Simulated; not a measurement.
SiC:

```
CELL_PARAMETERS angstrom
0.00000 2.41751 2.41751
2.41751 0.00000 2.41751
2.41751 2.41751 0.00000
ATOMIC_POSITIONS crystal
Si 0.00000 0.00000 0.00000
C 0.50000 0.50000 0.50000
```

The cell was built by a generator and needn't be a form met in nature.

* Program: an electronic-structure code
* Task: relaxation of cell and atoms
* Functional: RPBE
* Dispersion: D4
* Potentials or basis: built-in PAW
* Cutoff: 420 eV (not typed: the program's choice for these potentials)
* k mesh: 10 × 10 × 10
* Occupations: fermi-dirac, width 0.05 eV
* Spin: no spin polarisation

At the start: volume 14.13 Å³/atom.

Q: How do energy, volume and symmetry change on relaxing?

A: It ends after 10 steps and the volume is 7.98 Å³/atom (-43.5 %); space group Fm-3m (No. 225, to 0.05 Å).

The path:
| step | energy change (eV) | largest force (eV/Å) | volume (Å³) |
| --- | --- | --- | --- |
| 1 | 0.0000 | 0.0000 | 28.26 |
| 2 | -0.6720 | 0.0000 | 24.32 |
| 3 | -1.5769 | 0.0000 | 20.77 |
| 4 | -2.2279 | 0.0000 | 17.58 |
| 5 | -2.3034 | 0.0000 | 15.15 |
| 6 | -2.3413 | 0.0000 | 15.96 |
| 7 | -2.3413 | 0.0000 | 15.97 |
| 8 | -2.3389 | 0.0000 | 15.97 |
| 9 | -2.3390 | 0.0000 | 15.96 |
| 10 | -2.3390 | 0.0000 | 15.96 |

Final structure:
```
Si C
1.0
     0.00000    1.99826    1.99826
     1.99826    0.00000    1.99826
     1.99826    1.99826    0.00000
Si C
1 1
Direct
  0.00000 0.00000 0.00000
  0.50000 0.50000 0.50000
```

Caveat: the volume moved by over 15 %; the plane-wave basis is chosen anew once the cell has moved, so the energies of steps on either side of that aren't comparable; pairwise dispersion overbinds metals, which lowers pressure and volume; the PAW data sets come from PBE, with cores solved anew for the run's functional, which leaves a small shift of forces and pressure.

Timing: the RPBE+D4 cell relaxation behind this (2 atoms in its input) needed 8.9 s on 2 threads of Arm Neoverse V1, with a peak memory of 0.29 GiB. The command was `dft run input.yaml --threads 2 --pin off --max-ram 5632MiB --backend cpu --events-out ev --progress --plain --runs-dir out`. The host was shared, so the time is rough. The program was a development build.
